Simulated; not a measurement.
Level of theory: DFT PBE, scalar-relativistic, plane waves, PAW. All cells share a 420 eV cutoff and Γ-centred k meshes spaced about 0.3 Å⁻¹ or finer (0.25 for metals, 2π included). No spin polarisation.

Structures of Ga₃BAs₄, relaxed with PBE:

#1. Space group P-43m (No. 215), cubic, a = 5.511 Å. Ga has 4 As at 2.47 Å; B is surrounded by 4 As at 2.17 Å; As has 1 B at 2.17 Å and 3 Ga at 2.47 Å.

#2. Space group I-42m (No. 121), tetragonal, a = 5.517 Å, c = 10.951 Å. Ga on a site of symmetry -42m has 4 As at 2.52 Å; Ga on a site of symmetry -4 has 4 As at 2.46 Å; around B lie 4 As at 2.13 Å; As is surrounded by 1 B at 2.13 Å and 3 Ga at 2.46–2.52 Å.

With PBE the energies per atom relative to #1 are: #2 −41 meV.

Problem. Does r2SCAN, as single points on these cells at 500 eV, keep the order?

Solution. The order stays #2 < #1.

```csv
cell,group,"coarse PBE screen (meV/atom, to 10)","PBE, fine mesh (meV/atom)",r2SCAN at the PBE cell (meV/atom),r2SCAN pressure (GPa),gap PBE (eV),gap r2SCAN (eV)
#1,P-43m,0,0,0,-2.6,0.54,0.75
#2,I-42m,-50,-41,-41,-2.6,0.66,1.04
```

Energies count from #1, gaps are read on the mesh, and pressure is positive in compression.

Kohn–Sham gaps at this level usually fall short of measured ones. With atoms moved at random, #1 and #2 came back.

Wall times with 8 atoms in the input, where recorded: r2SCAN single point (2 runs), 36 to 55 s each; PBE cell relaxation (2 runs), 61 s to 2.1 min each. They ran on one thread of Intel Xeon 6975P-C (Granite Rapids). Each time covers all that its run computed. The hosts were shared, and the program was a development build.
